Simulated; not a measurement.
SnGeTe2 on the sites of rhombohedral GeTe (relaxed group Pm), relaxed with r2SCAN. The symmetry is Pm (No. 6, monoclinic); conventional cell a = 4.556 Å, b = 4.327 Å, c = 6.303 Å, β = 93.2°, 31.02 Å³ an atom. Around Sn lie 6 Te at 3.03–3.28 Å; around Te lie 2 Ge at 2.84 Å and 2 Sn at 3.04–3.28 Å; around Ge lie 3 Te at 2.82–2.84 Å; around Te lie 1 Ge at 2.82 Å and 4 Sn at 3.03–3.27 Å.

```
CELL_PARAMETERS angstrom
4.55580 0.00000 0.02972
0.00000 4.32739 0.00000
-0.39067 0.00000 6.29128
ATOMIC_POSITIONS crystal
Sn 0.00598 0.00000 0.99698
Te 0.06653 0.00000 0.48023
Ge 0.47053 0.50000 0.51650
Te 0.54096 0.50000 0.96430
```

The questions ask for values computed with an electronic-structure code on this geometry. These are computed values for a non-magnetic cell that may be hypothetical; none is a measurement.

Question: What gap does PBE give, and where are the band edges?

Answer: With PBE the gap is 0.14 eV and direct, at D.

Question: How does the gap change from PBE to r2SCAN (6×6×4)?

Answer: r2SCAN gives a direct gap of 0.21 eV at D. The gap differs by +0.07 eV from PBE's.

Question: Estimate the gap with HSE06 on 4×4×4.

Answer: With HSE06 the gap is 0.33 eV and direct, at D. The gap differs by +0.19 eV from PBE's.

Question: What do these levels agree on?

Answer: r2SCAN covers 40 % of the step from PBE to HSE06. Among these functionals the gap stays direct.

Gaps or overlaps of about a tenth of an eV are at the limit of these meshes: between the points read a gap can be smaller or closed.

The meshes of the hybrids are coarse, so their gaps aren't converged to the digits shown.

Cost: 6 timed runs behind this (inputs of 4 atoms) needed 16 to 96 s of wall time each (median 41 s), on 2 threads of AMD EPYC 7R13 (Zen 3), plus one NVIDIA H100 GPU for 2 of the runs. Among them: PBE band structure, 16 s on 2 threads; r2SCAN single point, 24 s on 2 threads; PBE relaxation, 55 s on 2 threads; r2SCAN relaxation, 86 s on 2 threads; HSE06 single point, 96 s on one NVIDIA H100 GPU, with 2 threads. This isn't a like-for-like benchmark. The hosts were shared, so the times are rough. The program was a development build.
